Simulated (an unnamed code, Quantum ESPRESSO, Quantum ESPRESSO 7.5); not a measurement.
# Screening and band shifts of honeycomb InAs, 3 layers, AB stacking

Aim: how honeycomb InAs, 3 layers, AB stacking screens a field along its normal, and what the field does to its bands.

Program: Quantum ESPRESSO 7.5. Level of theory: plane-wave DFT, LDA, GBRV ultrasoft pseudopotentials (geometry and cross-check by the unnamed code with PAW datasets; geometry under PBE-D3(BJ)). Results are calculated unless marked as measured.

**1. Set-up**

The cell holds 6 atoms: 3 As and 3 In. Its edges and angles: a = 4.360 Å, b = 4.360 Å, c = 25.580 Å, α = 90.0°, β = 90.0°, γ = 120.0°. It derives from InAs. Vacuum lies along c.

This sheet is a model structure: its symmetry is held, and its stability is not tested here.

**2. Relaxation with the unnamed code**

The geometry comes first, from a plane-wave PAW code, so that the later runs on this slab share one structure.

The input, input.yaml:

```yaml
crystal:
  lattice:
    - [4.36, 0.0, 0.0]
    - [-2.18, 3.7758707605, 0.0]
    - [0.0, 0.0, 25.58]
  atoms:
    - { symbol: As, position: [0.6666666667, 0.3333333333, 0.3322908522] }
    - { symbol: In, position: [0.3333333333, 0.6666666667, 0.3580922596] }
    - { symbol: As, position: [0.0, 0.0, 0.4870992963] }
    - { symbol: In, position: [0.6666666667, 0.3333333333, 0.5129007037] }
    - { symbol: As, position: [0.6666666667, 0.3333333333, 0.6419077404] }
    - { symbol: In, position: [0.3333333333, 0.6666666667, 0.6677091478] }
kpoints:
  mp_grid: { grid: [6, 6, 1] }
hamiltonian:
  xc: pbe
  dispersion: d3bj
scf:
  occupations: { method: fermi_dirac, width: 0.05 }
  convergence: { dr2_threshold: 1.0e-08 }
efield:
  axis: 3
  dipole_correction: true
  ramp_position: 0.97
  ramp_width: 0.04
relax:
  f_tol: 0.01
  cell: { fix: [c, alpha, beta] }
output:
  write_potential: true
  write_density: true
  volumetric_format: npy
```

On the command line:

```console
$ dft run input.yaml --threads 4 --pin off --max-ram 8192MiB --backend cpu --events-out ev --progress --plain --runs-dir out
```

Numbers of over 12 decimals in the logs are rounded to 6 here.

What it wrote:

```text
Warning: relax.cell: scf.convergence.dr2_threshold = 1e-8 eV is looser than the 6e-10 eV advised for a relaxation that steers and ends on the stress (1e-10 eV for each atom of the cell: 6). What an SCF threshold leaves in a stress goes as its square root, and in the free energy as the threshold itself, and one threshold admits the most on a small cell: [figures from the program's tests cut] Set scf.convergence.dr2_threshold to 6e-10 eV or tighter. The threshold is an SCF's pass mark: one that does not reach it within its budget of iterations ends unconverged, or closes short of it on a stop that the run arms, and scf.convergence.dr2_threshold's page says what that costs each kind of run
Engine: dft, aarch64-unknown-linux-gnu
Pseudopotentials: kind: paw
Pseudopotential: As, paw, valence charge 15, recommended cutoff 420 eV (normal), As.paw
Pseudopotential: In, paw, valence charge 13, recommended cutoff 420 eV (normal), In.paw
Functional definition: PBE
  parameter kappa = 0.804
  parameter beta = 0.066725
  exchange = pbe_x(kappa = kappa, mu = beta*pi^2/3)
  correlation = pbe_c(beta = beta)
Crystal: 6 atoms, lattice volume = 421.118 Å³
Basis set: ecut = 420 eV, 8335 PW (Γ), exchange–correlation on 60×60×360 points (8 copies of the dense FFT grid, shifted against one another)
Bands: 51, of which v1, the nominal top of the filled ones, is band 42 counted from 1 (41 counted from 0)
Symmetry: 6 space group operations
Space group: P3m1 (ITA 156), of the structure as read, at distance tolerance 7.5e-5 Å
k-points: 7 of 36 (time reversal used)
Non-local potential: As, projectors of the file, l = 0: 2, l = 1: 2, l = 2: 3, l = 3: 1
Non-local potential: In, projectors of the file, l = 0: 2, l = 1: 2, l = 2: 2, l = 3: 2
PAW form: soft (Blöchl's): semilocal exchange-correlation on the pseudo side does not see the compensation charge
PAW one-centre angular grid: As, 590 points (default); XC on 64 Gauss nodes
PAW one-centre angular grid: In, 590 points (default); XC on 64 Gauss nodes
Initial density: superposition of atomic densities (neutral atoms: chi_scale 0, normalization atom), corrected by the library's trained network
Initial wavefunctions: pseudopotential atomic-orbital guess
Functional: x = pbe(κ = 0.804, μ = 0.219515), c = pbe(β = 0.066725)
SCF iter   1: F=—  HF=-31362.644866 eV  |F-HF|=—  |Δ(HF+E_count)|=         —  Δρ=2.46e-3  dr2=4.40e-1  ethr=1.77e-3  p=0.126 e·Å  D=5.43e-2 V/Å  ΔV_dip=-1.39 eV  dr2_dipole=2.01e-1  V_vac-E_F(+/−)=3.76/5.15 eV  ⟨swp⟩=7.7  Hψ=1498  notcnv=0  defer=3
efield: sawtooth ramp at fractional position 0.9700 (set: `efield.ramp_position`, or a place that a band, a saddle search or an elastic batch's reference lends), width 0.0400; the density the first Hamiltonian is built on has a dipole p = 0.126 e·Å; the dipole correction subtracts the counter field D = 5.43e-2 V/Å, which shifts the + side's vacuum level by -1.39 eV against the − side's; the planar-averaged density in the ramp window peaks in size at 2.0e-5 e/Å³
preconditioner: auto → Resta (q_TF=auto, 2.085 Å⁻¹)  ε∞=2.0  [insulator: Δε(μ)=0.543 eV  Ē_g=13.255 eV  σ=0.050 eV  W_gap=0.98  n_scr=82 (ndim 8)  ℏωp=13.3 eV  f_vac=0.534  D(μ)=0.03/eV (n_scr^D=0)  ε∞_Penn≈2.0  vacuum switching on, ρ_ref=1.3e-2 e/Å³]
SCF iter   2: F=—  HF=-31363.862736 eV  |F-HF|=—  |Δ(HF+E_count)|=    1.22e0  Δρ=2.04e-2  dr2=6.79e1  ethr=5.24e-4  p=0.388 e·Å  D=1.67e-1 V/Å  ΔV_dip=-4.26 eV  dr2_dipole=4.33e1  V_vac-E_F(+/−)=1.91/6.18 eV  ⟨swp⟩=3.7  Hψ=654  notcnv=0  defer=18  recentre
preconditioner: auto → LDOS  [insulator: Δε(μ)=0.116 eV  Ē_g=12.952 eV  σ=0.050 eV  W_gap=0.52  n_scr=82 (ndim 8)  ℏωp=13.3 eV  f_vac=0.534  D(μ)=3.97/eV (n_scr^D=10)  ε∞_Penn≈2.1  β→1.0]
SCF iter   3: F=—  HF=-31362.636726 eV  |F-HF|=—  |Δ(HF+E_count)|=    1.23e0  Δρ=2.19e-3  dr2=3.85e-1  ethr=5.24e-4  p=0.131 e·Å  D=5.63e-2 V/Å  ΔV_dip=-1.44 eV  dr2_dipole=1.83e-1  V_vac-E_F(+/−)=3.74/5.18 eV  ⟨swp⟩=3.1  Hψ=632  notcnv=0  defer=13
SCF iter   4: F=—  HF=-31362.611819 eV  |F-HF|=—  |Δ(HF+E_count)|=   2.49e-2  Δρ=1.68e-3  dr2=2.29e-1  ethr=4.59e-4  p=0.151 e·Å  D=6.50e-2 V/Å  ΔV_dip=-1.66 eV  dr2_dipole=1.09e-1  V_vac-E_F(+/−)=3.63/5.30 eV  ⟨swp⟩=1.3  Hψ=415  notcnv=0  defer=12
SCF iter   5: F=—  HF=-31362.590212 eV  |F-HF|=—  |Δ(HF+E_count)|=   2.16e-2  Δρ=7.71e-4  dr2=2.59e-2  ethr=2.73e-4  p=0.176 e·Å  D=7.57e-2 V/Å  ΔV_dip=-1.94 eV  dr2_dipole=1.22e-2  V_vac-E_F(+/−)=3.50/5.44 eV  ⟨swp⟩=2.1  Hψ=382  notcnv=0  defer=15
SCF iter   6: F=—  HF=-31362.589663 eV  |F-HF|=—  |Δ(HF+E_count)|=   5.50e-4  Δρ=4.43e-4  dr2=1.44e-2  ethr=3.08e-5  p=0.207 e·Å  D=8.89e-2 V/Å  ΔV_dip=-2.27 eV  dr2_dipole=8.55e-3  V_vac-E_F(+/−)=3.21/5.48 eV  ⟨swp⟩=2.6  Hψ=643  notcnv=0  defer=20
SCF iter   7: F=—  HF=-31362.588879 eV  |F-HF|=—  |Δ(HF+E_count)|=   7.84e-4  Δρ=2.43e-4  dr2=7.32e-3  ethr=1.72e-5  p=0.205 e·Å  D=8.80e-2 V/Å  ΔV_dip=-2.25 eV  dr2_dipole=4.76e-3  V_vac-E_F(+/−)=3.23/5.49 eV  ⟨swp⟩=1.6  Hψ=341  notcnv=0  defer=20
SCF iter   8: F=—  HF=-31362.588597 eV  |F-HF|=—  |Δ(HF+E_count)|=   2.82e-4  Δρ=1.81e-4  dr2=5.03e-3  ethr=8.72e-6  p=0.203 e·Å  D=8.72e-2 V/Å  ΔV_dip=-2.23 eV  dr2_dipole=3.19e-3  V_vac-E_F(+/−)=3.25/5.48 eV  ⟨swp⟩=1.0  Hψ=337  notcnv=0  defer=20
SCF iter   9: F=—  HF=-31362.588390 eV  |F-HF|=—  |Δ(HF+E_count)|=   2.06e-4  Δρ=1.47e-4  dr2=3.35e-3  ethr=5.99e-6  p=0.201 e·Å  D=8.65e-2 V/Å  ΔV_dip=-2.21 eV  dr2_dipole=2.10e-3  V_vac-E_F(+/−)=3.27/5.48 eV  ⟨swp⟩=1.0  Hψ=337  notcnv=0  defer=20
SCF iter  10: F=—  HF=-31362.587978 eV  |F-HF|=—  |Δ(HF+E_count)|=   4.12e-4  Δρ=3.58e-5  dr2=5.92e-5  ethr=3.99e-6  p=0.195 e·Å  D=8.37e-2 V/Å  ΔV_dip=-2.14 eV  dr2_dipole=3.01e-5  V_vac-E_F(+/−)=3.34/5.48 eV  ⟨swp⟩=2.0  Hψ=355  notcnv=0  defer=20
SCF iter  11: F=—  HF=-31362.587952 eV  |F-HF|=—  |Δ(HF+E_count)|=   2.62e-5  Δρ=1.62e-5  dr2=3.17e-6  ethr=7.05e-8  p=0.194 e·Å  D=8.33e-2 V/Å  ΔV_dip=-2.13 eV  dr2_dipole=1.35e-6  V_vac-E_F(+/−)=3.34/5.48 eV  ⟨swp⟩=2.0  Hψ=375  notcnv=0  defer=20
SCF iter  12: F=—  HF=-31362.588034 eV  |F-HF|=—  |Δ(HF+E_count)|=   8.17e-5  Δρ=5.74e-6  dr2=2.39e-7  ethr=3.78e-9  p=0.194 e·Å  D=8.34e-2 V/Å  ΔV_dip=-2.13 eV  dr2_dipole=2.63e-8  V_vac-E_F(+/−)=3.34/5.48 eV  ⟨swp⟩=2.0  Hψ=465  notcnv=0  defer=20
SCF iter  13: F=—  HF=-31362.588034 eV  |F-HF|=—  |Δ(HF+E_count)|=   2.10e-7  Δρ=2.11e-6  dr2=4.31e-8  ethr=2.85e-10  p=0.194 e·Å  D=8.34e-2 V/Å  ΔV_dip=-2.13 eV  dr2_dipole=1.26e-10  V_vac-E_F(+/−)=3.34/5.48 eV  ⟨swp⟩=2.0  Hψ=490  notcnv=0  defer=20
[...]
relax step   4: F+E_penalty+E_count = -31362.77611292 eV  Δ(F+E_penalty+E_count) = -1.576e-2 eV  max|allowed force component| = 1.479e-1 eV/Å  Δτ_max = 0.1976 Å  P = -0.031 GPa  Ω = 415.423 Å³  energy of the carried Pulay correction = +4.642e-4 eV  fix = [c, alpha, beta]  reactions: c -0.220 GPa  (9 SCF iters, accepted)
[...]
relax step   5: F+E_penalty+E_count = -31362.78355595 eV  Δ(F+E_penalty+E_count) = -7.443e-3 eV  max|allowed force component| = 1.192e-1 eV/Å  Δτ_max = 0.0993 Å  P = +0.057 GPa  Ω = 417.578 Å³  energy of the carried Pulay correction = +2.878e-4 eV  fix = [c, alpha, beta]  reactions: c +0.130 GPa  (9 SCF iters, accepted)
[...]
relax step   6: F+E_penalty+E_count = -31362.78589707 eV  Δ(F+E_penalty+E_count) = -2.341e-3 eV  max|allowed force component| = 2.731e-2 eV/Å  Δτ_max = 0.0432 Å  P = -0.018 GPa  Ω = 417.562 Å³  energy of the carried Pulay correction = +2.891e-4 eV  fix = [c, alpha, beta]  reactions: c -0.035 GPa  (8 SCF iters, accepted)
[...]
relax step   7: F+E_penalty+E_count = -31362.78609573 eV  Δ(F+E_penalty+E_count) = -1.987e-4 eV  max|allowed force component| = 4.303e-3 eV/Å  Δτ_max = 0.0127 Å  P = -0.000 GPa  Ω = 417.436 Å³  energy of the carried Pulay correction = +2.994e-4 eV  fix = [c, alpha, beta]  reactions: c -0.005 GPa  (7 SCF iters, accepted)
Initial wavefunctions: pseudopotential atomic-orbital guess (no wavefunctions were taken with the density)
iter 1 solved again at ethr=3.17e-7 eV; its pass at ethr=3.10e-3 eV (dr2=2.66e-4 eV) is discarded
SCF iter   1: F=—  HF=-31362.785722 eV  |F-HF|=—  |Δ(HF+E_count)|=         —  Δρ=9.08e-6  dr2=7.71e-8  ethr=3.17e-7  p=0.203 e·Å  D=8.81e-2 V/Å  ΔV_dip=-2.25 eV  dr2_dipole=7.27e-10  V_vac-E_F(+/−)=3.19/5.44 eV  ⟨swp⟩=3.4  Hψ=2355  notcnv=0
efield: sawtooth ramp at fractional position 0.9700 (set: `efield.ramp_position`, or a place that a band, a saddle search or an elastic batch's reference lends), width 0.0400; the density the first Hamiltonian is built on has a dipole p = 0.203 e·Å; the dipole correction subtracts the counter field D = 8.81e-2 V/Å, which shifts the + side's vacuum level by -2.25 eV against the − side's; the planar-averaged density in the ramp window peaks in size at 5.9e-8 e/Å³
eigensolver tolerance schedule: the retry pair's looser diagonalisation over-reported the residual by 3449.58 of it (diagonalisation noise at 0.54 of the residual, at the tolerance the schedule requests for it); recorded, not acted on — ethr = c·dr2/N_el stays at c = 1.0e-1
preconditioner: auto → LDOS  [insulator: Δε(μ)=0.247 eV  Ē_g=13.243 eV  σ=0.050 eV  W_gap=0.71  n_scr=82 (ndim 8)  ℏωp=13.4 eV  f_vac=0.566  D(μ)=1.11/eV (n_scr^D=4)  ε∞_Penn≈2.0  β→1.0]
SCF iter   2: F=—  HF=-31362.785781 eV  |F-HF|=—  |Δ(HF+E_count)|=   5.91e-5  Δρ=4.40e-6  dr2=7.81e-8  ethr=9.18e-11  p=0.203 e·Å  D=8.81e-2 V/Å  ΔV_dip=-2.25 eV  dr2_dipole=7.90e-10  V_vac-E_F(+/−)=3.19/5.44 eV  ⟨swp⟩=3.0  Hψ=840  notcnv=0
SCF iter   3: F=—  HF=-31362.785781 eV  |F-HF|=—  |Δ(HF+E_count)|=   3.22e-8  Δρ=1.02e-6  dr2=1.20e-8  ethr=9.18e-11  p=0.203 e·Å  D=8.81e-2 V/Å  ΔV_dip=-2.25 eV  dr2_dipole=7.50e-10  V_vac-E_F(+/−)=3.19/5.44 eV  ⟨swp⟩=2.0  Hψ=650  notcnv=0
SCF iter   4: F=-31362.785781 eV  HF=-31362.785781 eV  |F-HF|=6.86e-9  |Δ(HF+E_count)|=  8.48e-10  Δρ=4.83e-7  dr2=6.05e-9  ethr=1.19e-11  p=0.203 e·Å  D=8.81e-2 V/Å  ΔV_dip=-2.25 eV  dr2_dipole=1.62e-9  V_vac-E_F(+/−)=3.19/5.44 eV  ⟨swp⟩=13.3  Hψ=2308  notcnv=0
SCF 8 converged in 4 iterations: F = -31362.785781 eV  dr2 = 6.05e-9
relax step   8: F+E_penalty+E_count = -31362.78578065 eV  Δ(F+E_penalty+E_count) = +3.151e-4 eV  max|allowed force component| = 4.329e-3 eV/Å  Δτ_max = 0.0000 Å  P = -0.000 GPa  Ω = 417.436 Å³  fix = [c, alpha, beta]  reactions: c -0.005 GPa  stress off target by 2.40e-3 GPa on what of the cell is left free  SCF on the basis re-selected at this cell (its energy is not comparable with the rows above)  (4 SCF iters)
basis re-selected at this cell: Δ(F+E_penalty+E_count) = +3.151e-4 eV, ΔP = +0.000 GPa vs the last step (what re-selecting the basis moved, of the pressure what is left beyond the Pulay correction that the steps carried, after the strain that the cell walked since its last selection, with what the two solves' SCF thresholds leave and, on support functions, any second-order correction that the steps lacked; it is no m [...]
SCF converged after 4 iterations
Free energy (F): -31362.785781 eV
Harris-Foulkes:  -31362.785781 eV  (|F-HF|=6.86e-9)
Internal energy: -31362.775086 eV  (E = F + TS)
E sigma→0 (E₀):  -31362.780433 eV
Entropy (-TS):   -0.010695 eV (-1.782 meV/atom)
Fermi energy:    0.550709 eV
Dipole field:    D = 0.088105 V/Å  (p = 0.203248 e·Å, saw-weighted, corrected)
Work function:   Φ+ = 3.1913 eV   Φ− = 5.4450 eV
Levels:          The Fermi level and band energies are counted from a zero that moves with the ramp; work functions are not
--- Per-component energies (eV) ---
  E_band       = -1555.006699
  E_kinetic    = 1034.118584
  E_local      = -70828.600517  (includes V_loc(G=0)·N_el)
  E_nonlocal   = -911.668689
  E_hartree    = 34947.640292
  E_xc         = -881.610965
  E_vxc        = -532.646457  (∫ρ·V_xc dr)
  E_paw        = -17967.699347  (= ΣΔE_a)
  E_vpaw       = -209.803295  (= ΣTr[D̂ρ^β])
  E_aug_tail   = 0.000103  (compensation charges beyond the density's cutoff)
  E_efield     = 0.008954  (sawtooth field / dipole correction)
  E_vefield    = -1.675588  (∫n·V_field dr)
  E_ewald      = 23246.497767
  E_disp       = -1.461267  (pairwise vdW)
  E_smearing   = -0.010695  (= −TS)
  E_closure    = -0.000000  (closes the sum)
  Σ components = -31362.785781   (vs F -31362.785781, Δ=0.00e0)
--- Forces (eV/Å), atoms counted from 1 ---
  atom   1  As     0.00000000     0.00000000    -0.00062046
  atom   2  In     0.00000000    -0.00000000    -0.00123907
  atom   3  As    -0.00000000     0.00000000     0.00115771
  atom   4  In     0.00000000    -0.00000000     0.00432519
  atom   5  As     0.00000000     0.00000000    -0.00283734
  atom   6  In     0.00000000    -0.00000000    -0.00080738
  max |Σ_I F_I| component: 2.14e-5 eV/Å
--- Stress (GPa, compression-positive) ---
        0.002401       0.000000       0.000000
        0.000000       0.002401      -0.000000
       -0.000000      -0.000000      -0.005213
  P = ⅓ Tr σ = -0.0001 GPa (-0.001 kbar)
--- Band table (eV; the first three rows and the last of 7) ---
  k-point 0: bands = [... 38 lower, 0.1448, 0.1448, 0.4509, 0.5003, 0.5003, 1.4072, 1.5402, 2.1683, ... 5 higher]
  k-point 1: bands = [... 38 lower, -0.9975, -0.3048, 0.1697, 0.2271, 1.1979, 2.0549, 2.5641, 2.7649, ... 5 higher]
  k-point 2: bands = [... 38 lower, -1.0133, -0.9359, -0.2815, 0.1506, 0.9477, 1.7993, 2.1044, 2.9815, ... 5 higher]
  k-point 6: bands = [... 38 lower, -2.1865, -1.7747, -0.0686, 0.3361, 0.7717, 2.1553, 3.1232, 4.0167, ... 5 higher]
--- Relaxed structure (7 steps of the walk, 7 accepted, 1 SCFs on fresh bases) ---
  F+E_penalty+E_count = -31362.78578065 eV   max|allowed force component| = 4.329e-3 eV/Å   (the final SCF, on the basis selected at the relaxed cell)
  cell:  # Å, volume = 417.4360 Å³
    - [4.340896, 0, 0]
    - [-2.170448, 3.759326, 0]
    - [0, 0, 25.58]
  atoms:
    - { symbol: As, position: [0.666667, 0.333333, 0.349086] }
    - { symbol: In, position: [0.333333, 0.666667, 0.378710] }
    - { symbol: As, position: [-2.46716227690889e-17, -1.8503717076816678e-17, 0.481706] }
    - { symbol: In, position: [0.666667, 0.333333, 0.514302] }
    - { symbol: As, position: [0.666667, 0.333333, 0.624919] }
    - { symbol: In, position: [0.333333, 0.666667, 0.651277] }
```

The job ended after 27 s (4 threads of Arm Neoverse V2, shared host; peak memory 0.82 GiB; 1.7 min of CPU time).

Step by step:

```csv
step,energy less that of the first step (eV),largest force component (eV/Å),pressure (GPa),volume (Å³)
1,0.0000,0.4477,-0.35,421.12
2,-0.1261,0.1464,-0.18,415.61
3,-0.1723,0.0776,-0.06,415.15
4,-0.1881,0.1479,-0.03,415.42
5,-0.1955,0.1192,0.06,417.58
6,-0.1979,0.0273,-0.02,417.56
7,-0.1981,0.0043,0.00,417.44
8*,-0.1977,0.0043,0.00,417.44
```

Relaxation steps marked * repeat the geometry before them on a plane-wave basis chosen anew for their cell, so energy and pressure can jump there.

Forces are held to the 6 operations that the run works with; a distortion that breaks them can't arise in this run.

```csv
cell as run,before,after,change
a (Å),4.360,4.341,-0.4 %
b (Å),4.360,4.341,-0.4 %
```

The atoms that moved most (Å, along periodic axes as changes of fractional coordinates times the final cell, across vacuum about the mean position):

```csv
atom,dx,dy,dz,length
In2,0.000,0.000,0.527,0.527
As5,0.000,0.000,-0.435,0.435
As1,0.000,0.000,0.430,0.430
In6,0.000,0.000,-0.420,0.420
As3,0.000,0.000,-0.138,0.138
In4,0.000,0.000,0.036,0.036
```

Final coordinates:

```xyz
6
Lattice="4.3409 0.0000 0.0000 -2.1704 3.7593 0.0000 0.0000 0.0000 25.5800" Properties=species:S:1:pos:R:3
As    2.1704    1.2531    8.9296
In    0.0000    2.5062    9.6874
As    0.0000    0.0000   12.3221
In    2.1704    1.2531   13.1558
As    2.1704    1.2531   15.9854
In    0.0000    2.5062   16.6597
```

Read from the output:

- free energy: -31362.7858 eV
- energy at zero smearing: -31362.7804 eV
- smearing term TS: 0.01069 eV
- Fermi energy: 0.5507 eV
- symmetry operations: 6
- work function of the upper face: 3.191 eV
- work function of the lower face: 5.445 eV
- dipole along the normal: 0.2032 e·Å

[end of part 1 of 6]

[Logs are printed without paths, hosts, clocks, repeated set-up lines and the standing remarks that a program may print on its own settings, such as how far it seeks lower states.]

[Hosts, paths, dates, database ids (printed as entryN), source tags and the programs' standing remarks are cut or masked in the printed files.]

[Maps of the electrostatic potential energy from the unnamed code leave out the sawtooth potential of an applied field or a dipole correction, so their vacuum need not be flat; planar profiles and work functions include it.]
